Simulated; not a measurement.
## A plane-wave run on CdBr$_{2}$

Input file of the program:

```yaml
crystal:
  lattice:
    - [5.8442859, 3.30469301, 0.08983575]
    - [-2.00514113, 3.40349912, -0.01681781]
    - [2.03211328, 1.11947904, 6.41148455]
  atoms:
    - { symbol: Cd, position: [0.995407, 0.011538, 0.99023] }
    - { symbol: Cd, position: [0.529881, 0.495276, 0.997518] }
    - { symbol: Br, position: [0.255626, 0.518246, 0.73347] }
    - { symbol: Br, position: [0.732359, 0.015194, 0.761677] }
    - { symbol: Br, position: [0.24035, 0.00471, 0.268846] }
    - { symbol: Br, position: [0.743199, 0.508384, 0.265059] }
kpoints:
  mp_grid: { grid: [3, 5, 3], shift: [0.5, 0.0, 0.5] }
magnetization:
  spin_polarized: false
scf:
  occupations: { method: gaussian, width: 0.213 }
  lower_state_search: "off"
  max_iter: 200
hamiltonian:
  pseudopotentials: { kind: paw }
  xc: r2scan
basis:
  ecutwfc: 500
  fft_grid_basis: typed
output:
  forces: true
  stress: true
  eigenvalues: true
  populations: true
  elf: true
  write_potential: true
  volumetric_format: npy
  dos:
    e_range: [-12, 8]
    de: 0.05
    projected: { site_lists: { Br: [Br], Cd: [Cd] } }
checkpoint:
  read: saved_state
```

The run starts from an earlier solution of this cell. 

Output (shortened):

```
Pseudopotentials: kind: paw
Pseudopotential: Cd, paw, valence charge 20, recommended cutoff 500 eV (meta_gga), Cd.paw
Pseudopotential: Br, paw, valence charge 7, recommended cutoff 500 eV (meta_gga), Br.paw
Functional definition: r2SCAN
  exchange = r2scan_x(k0 = k0, k1 = k1, a1 = a1)
  correlation = r2scan_c
Crystal: 6 atoms, lattice volume = 169.190 Å³
Basis set: ecut = 500 eV, 4295 PW (Γ), exchange–correlation on 200×120×200 points (64 copies of the dense FFT grid, shifted against one another)
Bands: 41, of which v1, the nominal top of the filled ones, is band 34 counted from 1 (33 counted from 0)
Symmetry: 1 space group operations
Space group: P1 (ITA 1), of the structure as read, at distance tolerance 5.5e-5 Å
k-points: 23 of 45 (time reversal used)
Initial density: read from a saved state, or passed on in memory by an earlier SCF of this step, an earlier step, the calling program or the single point that the run made first
Functional: x = r2scan, c = r2scan; τ floored in thin density (d = 2e-4 eV/Å³)
SCF iter   1: F=-27713.7698 eV  Δρ=4.69e-4  dr2=1.04e-3  dr2_τ=4.83e-4
SCF iter   2: F=-27713.7703 eV  Δρ=2.29e-4  dr2=2.14e-4  dr2_τ=1.73e-5
SCF iter   3: F=-27713.7704 eV  Δρ=6.40e-5  dr2=1.07e-5  dr2_τ=3.29e-7
SCF iter   4: F=-27713.7705 eV  Δρ=2.08e-5  dr2=6.28e-7  dr2_τ=5.45e-8
SCF iter   5: F=-27713.7705 eV  Δρ=6.47e-6  dr2=7.80e-8  dr2_τ=5.21e-9
Free energy (F): -27713.7705 eV
Harris-Foulkes:  -27713.7705 eV  (|F-HF|=4.68e-8)
Internal energy: -27713.7705 eV  (E = F + TS)
E sigma→0 (E₀):  -27713.7705 eV
Fermi energy:    6.1027 eV
--- Forces (eV/Å), atoms counted from 1 ---
  atom   1  Cd     0.7008     0.4092     0.2920
  atom   2  Cd    -1.3571    -0.3251     1.0664
  atom   3  Br    -0.0628    -0.0957     0.6529
  atom   4  Br     0.5594    -0.1091    -0.8557
  atom   5  Br    -0.0564    -0.0302    -0.8397
  atom   6  Br     0.2160     0.1509    -0.3159
--- Stress (GPa, compression-positive) ---
        1.6674      -0.0384      -0.5994
       -0.0384       1.8792       0.4545
       -0.5994       0.4545      -0.1437
  P = ⅓ Tr σ = 1.1343 GPa (11.343 kbar)
--- Löwdin populations: 6 sites ---
  site symbol       q [e]
     0     Cd     18.7065
     1     Cd     18.6930
     2     Br      7.5680
     3     Br      7.5099
     4     Br      7.5876
     5     Br      7.5432
  spilling = 0.0058 (of n_electrons = 68.0000)
```

Origin: a known structure type with other elements, at an estimated volume, so it need not be a known compound. Caveats: atoms or cell far from equilibrium; wide smearing.

The run behind this (6 atoms in its input) needed 30 s on one thread (processor not recorded). The program was a development build.
